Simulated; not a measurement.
Theory: DFT PBE, scalar-relativistic, plane waves, PAW. Cutoff 420 eV, Γ-centred meshes of about 0.25 Å⁻¹ or finer for metals and 0.3 Å⁻¹ for insulators (2π included), Gaussian smearing. No spin polarisation.

Structures of GaBiSe4, relaxed with PBE:

A.

```cif
data_structure
_symmetry_space_group_name_H-M 'P2/m'
_symmetry_Int_Tables_number 10
_cell_length_a 6.0479
_cell_length_b 3.8552
_cell_length_c 7.1940
_cell_angle_alpha 90.000
_cell_angle_beta 99.604
_cell_angle_gamma 90.000
_cell_volume 165.38
loop_
_atom_site_label
_atom_site_type_symbol
_atom_site_symmetry_multiplicity
_atom_site_Wyckoff_symbol
_atom_site_fract_x
_atom_site_fract_y
_atom_site_fract_z
_atom_site_occupancy
Ga1 Ga 1 h 0.50000 0.50000 0.50000 1
Bi1 Bi 1 a 0.00000 0.00000 0.00000 1
Se1 Se 2 n 0.66208 0.50000 0.11892 1
Se2 Se 2 m 0.23375 0.00000 0.38514 1
```

B.

```cif
data_structure
_symmetry_space_group_name_H-M 'P2/m'
_symmetry_Int_Tables_number 10
_cell_length_a 5.6230
_cell_length_b 4.2189
_cell_length_c 7.3823
_cell_angle_alpha 90.000
_cell_angle_beta 107.213
_cell_angle_gamma 90.000
_cell_volume 167.29
loop_
_atom_site_label
_atom_site_type_symbol
_atom_site_symmetry_multiplicity
_atom_site_Wyckoff_symbol
_atom_site_fract_x
_atom_site_fract_y
_atom_site_fract_z
_atom_site_occupancy
Ga1 Ga 1 a 0.00000 0.00000 0.00000 1
Bi1 Bi 1 f 0.00000 0.50000 0.50000 1
Se1 Se 2 n 0.27951 0.50000 0.92204 1
Se2 Se 2 m 0.75446 0.00000 0.66371 1
```

With PBE the energies per atom relative to A are: B −44 meV.

Question: What do the differences become with r2SCAN (500 eV) at these PBE geometries?

Answer: The order stays B < A.

```
cell  group  coarse PBE screen (meV/atom, to 10)  PBE, fine mesh (meV/atom)  r2SCAN at the PBE cell (meV/atom)  r2SCAN pressure (GPa)  gap PBE (eV)  gap r2SCAN (eV)
   A   P2/m                                    0                          0                                  0                   -1.6          0.00             0.00
   B   P2/m                                  -50                        -44                                -39                   -1.6          0.00             0.00
```

Energies count from A, gaps are read on the mesh, and pressure is positive in compression.

Spin–orbit coupling, which can matter for Bi, is left out. The zero gap of P2/m at 27.6 Å³/atom may come from the functional, which often closes small gaps, or the cell may be a true semimetal. Cells relaxed within their symmetry can be saddle points.

Wall times with 6 atoms in the input, where recorded: r2SCAN single point (2 runs), 83 s to 1.7 min each; PBE cell relaxation (2 runs), 5.2 to 16 min each. They ran on one thread of Intel Xeon at 2.7 GHz. Launch command: `dft run input.yaml --threads 1 --pin off --max-ram 2560MiB --backend cpu --events-out ev --progress --plain --runs-dir out`. Each time covers all that its run computed. The hosts were shared with other jobs. The program was a development build.
